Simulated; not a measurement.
Trial structure of ZrTi₂O₆, not yet relaxed:

```cif
data_structure
_symmetry_space_group_name_H-M 'P 1'
_symmetry_Int_Tables_number 1
_cell_length_a 8.0728
_cell_length_b 8.0728
_cell_length_c 8.0728
_cell_angle_alpha 154.158
_cell_angle_beta 154.158
_cell_angle_gamma 36.870
_cell_volume 99.82
loop_
_atom_site_label
_atom_site_type_symbol
_atom_site_fract_x
_atom_site_fract_y
_atom_site_fract_z
_atom_site_occupancy
Zr1 Zr 0.00000 0.00000 0.00000 1
Ti1 Ti 0.66667 0.66667 0.00000 1
Ti2 Ti 0.33333 0.33333 0.00000 1
O1 O 0.25000 0.75000 0.50000 1
O2 O 0.91667 0.41667 0.50000 1
O3 O 0.58333 0.08333 0.50000 1
O4 O 0.41667 0.91667 0.50000 1
O5 O 0.08333 0.58333 0.50000 1
O6 O 0.75000 0.25000 0.50000 1
```

The calculation used DFT PBE, scalar-relativistic, plane waves, PAW. Settings: cutoff 420 eV, Γ-centred mesh 6×6×6 on the computed 9-atom cell, Gaussian smearing of 0.10 eV; collinear spin from starting moments 0.0 1.0 1.0 0.0 0.0 0.0 0.0 0.0 0.0 μB.

Energies over the elements count from the elements' standard structures at the same level (O₂ as a molecule), with no fitted energy shifts.

Q: How far from equilibrium is it?

A: The pressure is -18.7 GPa (the mean over three directions, positive in compression), the largest force is 0.91 eV/Å, and the energy is −2.82 eV/atom against the elements. The shortest distance is 2.21 Å.

Q: Is it a good guess?

A: A fair one: relaxing gains about 0.08 eV/atom in 10 ionic steps and ends at −2.910 eV/atom on the finer mesh. The symmetry stays I4/mmm (No. 139). The volume per atom shrinks by 9.8 %, from 11.1 to 10.0 Å³. The shortest distance goes from 2.21 Å (Ti–O and Zr–O) to 2.12 Å (Ti–O). Conventional cell: a = 3.487 Å, c = 14.812 Å. Around Zr lie 8 O at 2.17 Å, 4 Zr at 3.49 Å and 8 Ti at 3.51 Å; Ti has 8 O at 2.12 Å, 8 Ti at 3.44–3.49 Å and 4 Zr at 3.51 Å; around O on a site of symmetry -4m2 lie 4 Ti at 2.12 Å and 6 O at 2.40–2.47 Å; 1 more site not described.

The last run used a 12×12×12 mesh for its 9-atom cell and Gaussian smearing of 0.02 eV. The relaxation can't lower the symmetry of the start, and the grade says only how near the guess is to its own end. Symmetry constrained the relaxation, so the result can be a saddle point. Another cell of ZrTi2O6 relaxed alike, in P-3m1, lies 19 meV/atom lower, so this cell isn't the stable form at this level.

Wall time of the runs with 9 atoms in the input, where recorded: PBE single point, 28 s; PBE cell relaxation (3 runs), 66 s to 2.7 min each. They ran on one thread of Arm Neoverse V1. Launch command: `dft run input.yaml --threads 1 --pin off --max-ram 2560MiB --backend cpu --events-out ev --progress --plain --runs-dir out`. This isn't a like-for-like benchmark. The hosts were shared with other jobs. The program was a development build.
